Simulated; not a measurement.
ThCr2Si2-type SrCo₂P₂

The computed numbers are results of r²SCAN, scalar-relativistic (collinear spin) in a plane-wave PAW code at 500 eV, 10×10×10 k-mesh, Gaussian smearing of 0.05 eV. The datasets are the program's generated set soft_2.

```
Sr Co P
1.0
    -1.89314    1.89314    5.73837
     1.89314   -1.89314    5.73837
     1.89314    1.89314   -5.73837
Sr Co P
1 2 2
Direct
  0.00000 0.00000 0.00000
  0.75000 0.25000 0.50000
  0.25000 0.75000 0.50000
  0.34642 0.34642 0.00000
  0.65358 0.65358 0.00000
```

The start was a prototype's sites filled with these elements; the Crystallography Open Database holds the compound in this structure.

The geometry is fixed. Moments are started on Co in several ways. Signs follow the order of those atoms.

The starts:
- ferromagnetic
- no spin polarisation
- antiferromagnetic in the cell, signs +-
- small parallel moments

Question: Which start ends lowest, and how far above it lies the solution without spin polarisation?

Answer: Lowest, alike within 0.5 meV/atom: ferromagnetic; antiferromagnetic in the cell, signs +- (which ended parallel); small parallel moments (which grew into the full parallel moments). Without spin polarisation the energy is 32 meV/atom higher.

```csv
start,largest typed moment (μB),ΔE (meV/atom),gap on the mesh (eV),P (GPa),final spin moments (μB)
ferromagnetic,0.60,0.0,metal,0.0,Co 0.55
no spin polarisation,0.00,32.0,metal,-0.8,none
"antiferromagnetic in the cell, signs +-",1.50,0.0,metal,0.0,Co -0.55
small parallel moments,0.50,0.0,metal,0.0,Co 0.55
```

These starts lost their opposed signs and ended with parallel moments: antiferromagnetic in the cell, signs +-.

The atoms aren't at rest in: no spin polarisation (forces up to 0.22 eV/Å), so relaxing would lower that row.

r²SCAN tends to overstate moments and magnetic energies in metals.

Only orders that fit these small cells were tried, so the real crystal's order may be another.

Site moments are of spin, integrated over atomic spheres.

Cost: 5 of the runs behind this (inputs of 5 atoms) needed 15 s to 2.6 min of wall time each (median 2 min), on 4 threads of Arm Neoverse V1. Among them: r2SCAN single point (3 runs), 15 s to 2.6 min each; r2SCAN fixed-volume relaxation, 2.5 min. Launch command: `dft run input.yaml --threads 4 --pin off --max-ram 7168MiB --backend cpu --events-out ev --progress --plain --runs-dir out`. The times give a sense of scale, and aren't a controlled comparison. The hosts were shared with other jobs. The program was a development build.
